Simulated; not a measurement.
# ZnCdS2: the cell at several levels of theory

Cell and atoms of ZnCdS2, ordered on the wurtzite lattice (P3m1) with 4 atoms a cell are relaxed in turn with PBE and r2SCAN. This is a trial cell built on a prototype, not taken from a measured structure, and it needn't be the compound's ground state.

The runs shown are made with an electronic-structure code. PAW datasets, plane waves, zero pressure. (Calculated; spin-unpolarised; the phase may be known or hypothetical.)

## Step 1: Starting point

This is the cell as the run starts from it, not yet at rest; its lengths are not the crystal's.

It is trigonal, P3m1 (No. 156); conventional cell a = 3.753 Å, c = 6.128 Å, 18.69 Å³ an atom. Around Zn lie 4 S at 2.30 Å; around Cd lie 4 S at 2.30 Å; around S lie 3 Cd at 2.30 Å and 1 Zn at 2.30 Å; around S lie 3 Zn at 2.30 Å and 1 Cd at 2.30 Å.

Structure file:

```xyz
4
Lattice="3.7528 0.0000 0.0000 -1.8764 3.2500 0.0000 0.0000 0.0000 6.1283" Properties=species:S:1:pos:R:3 pbc="T T T"
Zn    0.0000    2.1667    0.0000
Cd    1.8764    1.0833    3.0641
S     0.0000    2.1667    2.2981
S     1.8764    1.0833    5.3623
```

## Step 2: Relaxing with PBE

The input, input.yaml:

```yaml
crystal:
  lattice:
    - [3.7527815853, 0.0, 0.0]
    - [-1.8763907926, 3.2500041877, 0.0]
    - [0.0, 0.0, 6.1282923287]
  atoms:
    - { symbol: Zn, position: [0.3333333333, 0.6666666667, 0.0] }
    - { symbol: Cd, position: [0.6666666667, 0.3333333333, 0.5] }
    - { symbol: S, position: [0.3333333333, 0.6666666667, 0.375] }
    - { symbol: S, position: [0.6666666667, 0.3333333333, 0.875] }
kpoints:
  mp_grid: { grid: [12, 12, 4] }
hamiltonian:
  xc: pbe
scf:
  occupations: { method: fermi_dirac, width: 0.02 }
relax:
  f_tol: 0.005
  cell: {}
```

On the command line:

```bash
$ dft run input.yaml --threads 2 --pin off --max-ram 2211MiB --backend cpu --events-out ev --progress --plain --runs-dir out
```

Output:

```text
Warning: RAYON_NUM_THREADS=2 ignored (pool sized by the plan → 2); use --threads N
Engine: dft, x86_64-unknown-linux-gnu
Pseudopotentials: kind: paw
Pseudopotential: Zn, paw, valence charge 12, recommended cutoff 420 eV (normal), Zn.paw
Pseudopotential: Cd, paw, valence charge 20, recommended cutoff 420 eV (normal), Cd.paw
Pseudopotential: S, paw, valence charge 6, recommended cutoff 420 eV (normal), S.paw
Functional definition: PBE
  parameter kappa = 0.804
  parameter beta = 0.06672455060314922
  exchange = pbe_x(kappa = kappa, mu = beta*pi^2/3)
  correlation = pbe_c(beta = beta)
Crystal: 4 atoms, lattice volume = 74.744 Å³
Basis set: ecut = 420 eV, 1449 PW (Γ), exchange–correlation on 54×54×90 points (8 copies of the dense FFT grid, shifted against one another)
Bands: 27, of which v1, the nominal top of the filled ones, is band 22 counted from 1 (21 counted from 0)
Symmetry: 6 space group operations
Space group: P3m1 (ITA 156), of the structure as read, at distance tolerance 4.2e-5 Å
k-points: 69 of 576 (time reversal used)
Non-local potential: Zn, projectors of the file, l = 0: 2, l = 1: 2, l = 2: 3, l = 3: 1
Non-local potential: Cd, projectors of the file, l = 0: 3, l = 1: 2, l = 2: 2, l = 3: 1
Non-local potential: S, projectors of the file, l = 0: 2, l = 1: 2, l = 2: 2
PAW form: soft (Blöchl's): semilocal exchange-correlation on the pseudo side does not see the compensation charge
PAW one-centre angular grid: Zn, 590 points (default); XC on 64 Gauss nodes
PAW one-centre angular grid: Cd, 590 points (default); XC on 64 Gauss nodes
PAW one-centre angular grid: S, 110 points (default); XC on 64 Gauss nodes
Initial density: superposition of atomic densities (neutral atoms: chi_scale 0, normalization atom), corrected by the library's trained network
Initial wavefunctions: pseudopotential atomic-orbital guess
Functional: x = pbe(κ = 0.804, μ = 0.2195149727645171), c = pbe(β = 0.06672455060314922)
SCF iter   1: F=—  HF=-13379.248105 eV  |F-HF|=—  |Δ(HF+E_count)|=         —  Δρ=6.97e-4  dr2=2.37e-4  ethr=1.77e-3  ⟨swp⟩=6.9  Hψ=8798  notcnv=0
preconditioner: auto → Resta (q_TF=auto, 2.498 Å⁻¹)  ε∞=5.6  [insulator: Δε(μ)=1.987 eV  Ē_g=11.966 eV  σ=0.020 eV  W_gap=1.00  n_scr=22 (ndim 8)  ℏωp=25.8 eV  f_vac=0.042  D(μ)=0.00/eV (n_scr^D=0)  ε∞_Penn≈5.6]
SCF iter   2: F=—  HF=-13379.247493 eV  |F-HF|=—  |Δ(HF+E_count)|=   6.12e-4  Δρ=3.93e-4  dr2=1.08e-4  ethr=5.39e-7  ⟨swp⟩=2.4  Hψ=4170  notcnv=0  defer=23
SCF iter   3: F=—  HF=-13379.247614 eV  |F-HF|=—  |Δ(HF+E_count)|=   1.21e-4  Δρ=1.50e-4  dr2=2.30e-5  ethr=2.44e-7  ⟨swp⟩=2.0  Hψ=2621  notcnv=0  defer=24
SCF iter   4: F=—  HF=-13379.247626 eV  |F-HF|=—  |Δ(HF+E_count)|=   1.16e-5  Δρ=9.48e-5  dr2=7.97e-6  ethr=5.22e-8  ⟨swp⟩=2.0  Hψ=2780  notcnv=0  defer=24
SCF iter   5: F=—  HF=-13379.247625 eV  |F-HF|=—  |Δ(HF+E_count)|=   1.04e-6  Δρ=5.58e-5  dr2=2.76e-6  ethr=1.81e-8  ⟨swp⟩=2.0  Hψ=2543  notcnv=0  defer=24
SCF iter   6: F=—  HF=-13379.247626 eV  |F-HF|=—  |Δ(HF+E_count)|=   1.36e-6  Δρ=2.03e-5  dr2=4.11e-7  ethr=6.27e-9  ⟨swp⟩=2.0  Hψ=2557  notcnv=0  defer=24
SCF iter   7: F=-13379.247626 eV  HF=-13379.247626 eV  |F-HF|=2.03e-8  |Δ(HF+E_count)|=   1.56e-7  Δρ=4.66e-6  dr2=2.13e-8  ethr=2.27e-10  ⟨swp⟩=3.0  Hψ=7617  notcnv=0
SCF 1 converged in 7 iterations: F = -13379.247626 eV  dr2 = 2.13e-8
relax step   1: F+E_penalty+E_count = -13379.24762634 eV  Δ(F+E_penalty+E_count) = +0.000e0 eV  max|allowed force component| = 2.187e0 eV/Å  Δτ_max = 0.0000 Å  P = +21.862 GPa  Ω = 74.744 Å³  (7 SCF iters, dr2 threshold 1.00e-7 eV, accepted)
Crystal: 4 atoms, lattice volume = 85.615 Å³
Basis set: ecut = 420 eV, 1713 PW (Γ), exchange–correlation on 54×54×90 points (8 copies of the dense FFT grid, shifted against one another)
Initial density: handed on by an earlier stage of this run
Initial wavefunctions: those handed on with the density
iter 1 solved again at ethr=1.32e-4 eV; its pass at ethr=3.10e-3 eV (dr2=5.82e-2 eV) is discarded
SCF iter   1: F=—  HF=-13380.339463 eV  |F-HF|=—  |Δ(HF+E_count)|=         —  Δρ=7.86e-3  dr2=5.89e-2  ethr=1.32e-4  ⟨swp⟩=1.7  Hψ=12400  notcnv=0
preconditioner: auto → Resta (q_TF=auto, 2.442 Å⁻¹)  ε∞=5.5  [insulator: Δε(μ)=1.552 eV  Ē_g=11.339 eV  σ=0.020 eV  W_gap=1.00  n_scr=22 (ndim 8)  ℏωp=24.1 eV  f_vac=0.089  D(μ)=0.00/eV (n_scr^D=0)  ε∞_Penn≈5.5]
SCF iter   2: F=—  HF=-13380.327170 eV  |F-HF|=—  |Δ(HF+E_count)|=   1.23e-2  Δρ=3.69e-3  dr2=1.26e-2  ethr=1.32e-4  ⟨swp⟩=2.7  Hψ=3138  notcnv=0
SCF iter   3: F=—  HF=-13380.326908 eV  |F-HF|=—  |Δ(HF+E_count)|=   2.62e-4  Δρ=1.40e-3  dr2=1.63e-3  ethr=2.86e-5  ⟨swp⟩=2.3  Hψ=3030  notcnv=0  defer=3
SCF iter   4: F=—  HF=-13380.327808 eV  |F-HF|=—  |Δ(HF+E_count)|=   9.00e-4  Δρ=9.83e-4  dr2=7.09e-4  ethr=3.71e-6  ⟨swp⟩=2.0  Hψ=3882  notcnv=0  defer=69
SCF iter   5: F=—  HF=-13380.327707 eV  |F-HF|=—  |Δ(HF+E_count)|=   1.00e-4  Δρ=2.69e-4  dr2=8.82e-5  ethr=1.61e-6  ⟨swp⟩=2.0  Hψ=2649  notcnv=0  defer=69
SCF iter   6: F=—  HF=-13380.327846 eV  |F-HF|=—  |Δ(HF+E_count)|=   1.38e-4  Δρ=1.07e-4  dr2=8.10e-6  ethr=2.01e-7  ⟨swp⟩=2.0  Hψ=3115  notcnv=0  defer=69
SCF iter   7: F=-13380.327866 eV  HF=-13380.327865 eV  |F-HF|=1.12e-6  |Δ(HF+E_count)|=   1.93e-5  Δρ=1.95e-5  dr2=3.77e-7  ethr=9.09e-10  ⟨swp⟩=3.8  Hψ=8545  notcnv=0
SCF 2 converged in 7 iterations: F = -13380.327866 eV  dr2 = 3.77e-7
relax step   2: F+E_penalty+E_count = -13380.32786592 eV  Δ(F+E_penalty+E_count) = -1.080e0 eV  max|allowed force component| = 2.889e-1 eV/Å  Δτ_max = 0.1070 Å  P = +5.234 GPa  Ω = 85.615 Å³  energy of the carried Pulay correction = -4.094e-3 eV  (7 SCF iters, dr2 threshold 4.00e-7 eV, accepted)
Crystal: 4 atoms, lattice volume = 89.854 Å³
Basis set: ecut = 420 eV, 1761 PW (Γ), exchange–correlation on 54×54×90 points (8 copies of the dense FFT grid, shifted against one another)
iter 1 solved again at ethr=9.08e-6 eV; its pass at ethr=3.10e-3 eV (dr2=4.00e-3 eV) is discarded
SCF iter   1: F=—  HF=-13380.419293 eV  |F-HF|=—  |Δ(HF+E_count)|=         —  Δρ=2.19e-3  dr2=4.27e-3  ethr=9.08e-6  ⟨swp⟩=2.0  Hψ=11845  notcnv=0
preconditioner: auto → Resta (q_TF=auto, 2.422 Å⁻¹)  ε∞=5.5  [insulator: Δε(μ)=1.361 eV  Ē_g=11.081 eV  σ=0.020 eV  W_gap=1.00  n_scr=22 (ndim 8)  ℏωp=23.5 eV  f_vac=0.085  D(μ)=0.00/eV (n_scr^D=0)  ε∞_Penn≈5.5]
SCF iter   2: F=—  HF=-13380.418513 eV  |F-HF|=—  |Δ(HF+E_count)|=   7.80e-4  Δρ=1.10e-3  dr2=1.22e-3  ethr=9.08e-6  ⟨swp⟩=2.6  Hψ=2811  notcnv=0
SCF iter   3: F=—  HF=-13380.418529 eV  |F-HF|=—  |Δ(HF+E_count)|=   1.54e-5  Δρ=5.25e-4  dr2=1.93e-4  ethr=2.78e-6  ⟨swp⟩=2.0  Hψ=2816  notcnv=0
SCF iter   4: F=—  HF=-13380.418525 eV  |F-HF|=—  |Δ(HF+E_count)|=   3.51e-6  Δρ=2.48e-4  dr2=6.05e-5  ethr=4.38e-7  ⟨swp⟩=2.6  Hψ=3138  notcnv=0
SCF iter   5: F=—  HF=-13380.418543 eV  |F-HF|=—  |Δ(HF+E_count)|=   1.78e-5  Δρ=8.18e-5  dr2=8.74e-6  ethr=1.38e-7  ⟨swp⟩=2.0  Hψ=2548  notcnv=0
SCF iter   6: F=—  HF=-13380.418555 eV  |F-HF|=—  |Δ(HF+E_count)|=   1.18e-5  Δρ=2.80e-5  dr2=7.10e-7  ethr=1.99e-8  ⟨swp⟩=2.0  Hψ=3109  notcnv=0
SCF iter   7: F=-13380.418556 eV  HF=-13380.418556 eV  |F-HF|=1.89e-7  |Δ(HF+E_count)|=   1.26e-6  Δρ=8.49e-6  dr2=7.24e-8  ethr=9.09e-10  ⟨swp⟩=5.0  Hψ=7110  notcnv=0
SCF 3 converged in 7 iterations: F = -13380.418556 eV  dr2 = 7.24e-8
relax step   3: F+E_penalty+E_count = -13380.41855632 eV  Δ(F+E_penalty+E_count) = -9.069e-2 eV  max|allowed force component| = 6.445e-2 eV/Å  Δτ_max = 0.0215 Å  P = +1.461 GPa  Ω = 89.854 Å³  energy of the carried Pulay correction = -5.544e-3 eV  (7 SCF iters, dr2 threshold 4.00e-7 eV, accepted)
[... 11 lines left out ...]
relax step   4: F+E_penalty+E_count = -13380.42771466 eV  Δ(F+E_penalty+E_count) = -9.158e-3 eV  max|allowed force component| = 2.448e-2 eV/Å  Δτ_max = 0.0070 Å  P = +0.169 GPa  Ω = 91.716 Å³  energy of the carried Pulay correction = -6.158e-3 eV  (6 SCF iters, dr2 threshold 4.00e-7 eV, accepted)
[... 10 lines left out ...]
relax step   5: F+E_penalty+E_count = -13380.42786081 eV  Δ(F+E_penalty+E_count) = -1.462e-4 eV  max|allowed force component| = 8.270e-3 eV/Å  Δτ_max = 0.0030 Å  P = +0.005 GPa  Ω = 91.983 Å³  energy of the carried Pulay correction = -6.245e-3 eV  (5 SCF iters, dr2 threshold 8.73e-8 eV, accepted)
[... 9 lines left out ...]
relax step   6: F+E_penalty+E_count = -13380.42786434 eV  Δ(F+E_penalty+E_count) = -3.526e-6 eV  max|allowed force component| = 2.587e-3 eV/Å  Δτ_max = 0.0010 Å  P = +0.003 GPa  Ω = 91.990 Å³  energy of the carried Pulay correction = -6.248e-3 eV  (5 SCF iters, dr2 threshold 4.27e-9 eV, accepted)
[... 13 lines left out ...]
relax step   7: F+E_penalty+E_count = -13380.43457321 eV  Δ(F+E_penalty+E_count) = -6.709e-3 eV  max|allowed force component| = 7.806e-4 eV/Å  Δτ_max = 0.0000 Å  P = +0.048 GPa  Ω = 91.990 Å³  stress off target by 6.92e-2 GPa  SCF on the basis re-selected at this cell (its energy is not comparable with the rows above)  (9 SCF iters)
[... 10 lines left out ...]
relax step   8: F+E_penalty+E_count = -13380.43456646 eV  Δ(F+E_penalty+E_count) = +6.749e-6 eV  max|allowed force component| = 1.089e-3 eV/Å  Δτ_max = 0.0005 Å  P = +0.001 GPa  Ω = 92.059 Å³  energy of the carried Pulay correction = -2.011e-5 eV  (5 SCF iters, dr2 threshold 1.20e-8 eV, accepted)
iter 1 solved again at ethr=1.36e-7 eV; its pass at ethr=3.10e-3 eV (dr2=5.97e-5 eV) is discarded
SCF iter   1: F=—  HF=-13380.434554 eV  |F-HF|=—  |Δ(HF+E_count)|=         —  Δρ=3.24e-6  dr2=4.98e-9  ethr=1.36e-7  ⟨swp⟩=3.0  Hψ=13372  notcnv=0
eigensolver tolerance schedule: the retry pair's looser diagonalisation over-reported the residual by 11976.69 of it (diagonalisation noise at 1.10 of the residual, at the tolerance the schedule requests for it); recorded, not acted on — ethr = c·dr2/N_el stays at c = 1.0e-1
SCF iter   2: F=—  HF=-13380.434593 eV  |F-HF|=—  |Δ(HF+E_count)|=   3.90e-5  Δρ=1.83e-6  dr2=1.86e-9  ethr=1.13e-11  ⟨swp⟩=3.0  Hψ=4374  notcnv=0
SCF iter   3: F=—  HF=-13380.434593 eV  |F-HF|=—  |Δ(HF+E_count)|=   1.45e-9  Δρ=9.14e-7  dr2=6.55e-10  ethr=4.22e-12  ⟨swp⟩=2.2  Hψ=2461  notcnv=0
SCF iter   4: F=—  HF=-13380.434593 eV  |F-HF|=—  |Δ(HF+E_count)|=  8.02e-10  Δρ=5.68e-7  dr2=2.24e-10  ethr=1.49e-12  ⟨swp⟩=2.0  Hψ=2801  notcnv=0
SCF iter   5: F=—  HF=-13380.434593 eV  |F-HF|=—  |Δ(HF+E_count)|=  3.27e-11  Δρ=1.76e-7  dr2=4.48e-11  ethr=1.00e-12  ⟨swp⟩=2.0  Hψ=2313  notcnv=0
SCF iter   6: F=-13380.434593 eV  HF=-13380.434593 eV  |F-HF|=1.82e-12  |Δ(HF+E_count)|=  5.46e-11  Δρ=5.57e-8  dr2=4.29e-12  ethr=1.00e-12  ⟨swp⟩=4.0  Hψ=6358  notcnv=0
SCF 9 converged in 6 iterations: F = -13380.434593 eV  dr2 = 4.29e-12
relax step   9: F+E_penalty+E_count = -13380.43459279 eV  Δ(F+E_penalty+E_count) = -2.632e-5 eV  max|allowed force component| = 1.086e-3 eV/Å  Δτ_max = 0.0000 Å  P = +0.001 GPa  Ω = 92.059 Å³  stress off target by 3.48e-3 GPa  SCF on the basis re-selected at this cell (its energy is not comparable with the rows above)  (6 SCF iters)
basis re-selected at this cell: Δ(F+E_penalty+E_count) = -2.632e-5 eV, ΔP = -0.000 GPa vs the last step (what re-selecting the basis moved, of the pressure what is left beyond the Pulay correction that the steps carried, after the strain that the cell walked since its last selection, with what the two solves' SCF thresholds leave and, on support functions, any second-order correction that the steps lacked; it is no measure of the basis error at this ecutwfc). This SCF's stress stands 3.48e-3 GPa from its target on what of the cell is left free (relax.cell.stress_tol is 5.00e-2 GPa) and its largest allowed force component is 1.09e-3 eV/Å (relax.f_tol is 5.00e-3 eV/Å): within both
SCF converged after 6 iterations
Free energy (F): -13380.434593 eV
Harris-Foulkes:  -13380.434593 eV  (|F-HF|=1.82e-12)
Internal energy: -13380.434593 eV  (E = F + TS)
E sigma→0 (E₀):  -13380.434593 eV
Fermi energy:    6.730501 eV
--- Per-component energies (eV) ---
  E_band       = -518.007941
  E_kinetic    = 848.476440
  E_local      = -6218.285043  (includes V_loc(G=0)·N_el)
  E_nonlocal   = 705.684451
  E_hartree    = 2771.414865
  E_xc         = -507.272051
  E_vxc        = -447.301954  (∫ρ·V_xc dr)
  E_paw        = -7113.289060  (= ΣΔE_a)
  E_vpaw       = -949.411248  (= ΣTr[D̂ρ^β])
  E_aug_tail   = -0.000344  (compensation charges beyond the density's cutoff)
  E_ewald      = -3867.163850
  E_smearing   = -0.000000  (= −TS)
  E_closure    = 0.000000  (closes the sum)
  Σ components = -13380.434593   (vs F -13380.434593, Δ=0.00e0)
--- Forces (eV/Å), atoms counted from 1 ---
  atom   1  Zn     0.00000000     0.00000000    -0.00108600
  atom   2  Cd    -0.00000000     0.00000000     0.00041986
  atom   3  S      0.00000000     0.00000000     0.00104965
  atom   4  S     -0.00000000     0.00000000    -0.00038426
  max |Σ_I F_I| component: 7.55e-7 eV/Å
--- Stress (GPa, compression-positive) ---
        0.003476      -0.000000       0.000000
       -0.000000       0.003476      -0.000000
        0.000000      -0.000000      -0.003393
  P = ⅓ Tr σ = 0.0012 GPa (0.012 kbar)
--- Relaxed structure (7 steps of the walk, 7 accepted, 2 SCFs on fresh bases) ---
  F+E_penalty+E_count = -13380.43459279 eV   max|allowed force component| = 1.086e-3 eV/Å   (the final SCF, on the basis selected at the relaxed cell)
  cell:  # Å, volume = 92.0591 Å³
    - [4.005718234563261, -3.081319403910997e-11, 1.78516952118717e-17]
    - [-2.0028591172549457, 3.469053751549744, 1.585641234373344e-28]
    - [2.915181828077322e-17, 1.683081013177148e-17, 6.6248375432885735]
  atoms:
    - { symbol: Zn, position: [0.33333333333333326, 0.6666666666666665, -0.0005499305310310793] }
    - { symbol: Cd, position: [0.6666666666666667, 0.3333333333333333, 0.505253756121188] }
    - { symbol: S, position: [0.33333333333333326, 0.6666666666666665, 0.3542803597974226] }
    - { symbol: S, position: [0.6666666666666667, 0.3333333333333333, 0.8910158146124207] }
```

It took 28 s on 2 threads of Intel Xeon 6975P-C (Granite Rapids), shared host; peak memory 0.51 GiB.

The steps:

```csv
step,energy change (meV/atom),largest force (eV/Å),pressure (GPa),volume (Å³/atom)
1,0.0,2.1871,21.86,18.686
2,-270.1,0.2889,5.23,21.404
3,-292.7,0.0645,1.46,22.464
4,-295.0,0.0245,0.17,22.929
5,-295.1,0.0083,0.01,22.996
6,-295.1,0.0026,0.00,22.998
7,-296.7,0.0008,0.05,22.998
8,-296.7,0.0011,0.00,23.015
9,-296.7,0.0011,0.00,23.015
```

Step 7 solves the same cell on a plane-wave basis chosen anew, so the energy can jump there without a move.

The table lists every geometry solved, with passes on a fresh basis, whose energies don't compare exactly with the rows above.

|  | before | after | change |
| --- | --- | --- | --- |
| a (Å) | 3.753 | 4.006 | +6.74 % |
| c (Å) | 6.128 | 6.625 | +8.10 % |
| volume (Å³/atom) | 18.686 | 23.015 | +23.17 % |
| shortest distance (Å) | 2.298 | 2.351 | +2.29 % |
| space group | P3m1 | P3m1 | same |

(Continued in part 2 of 2.)
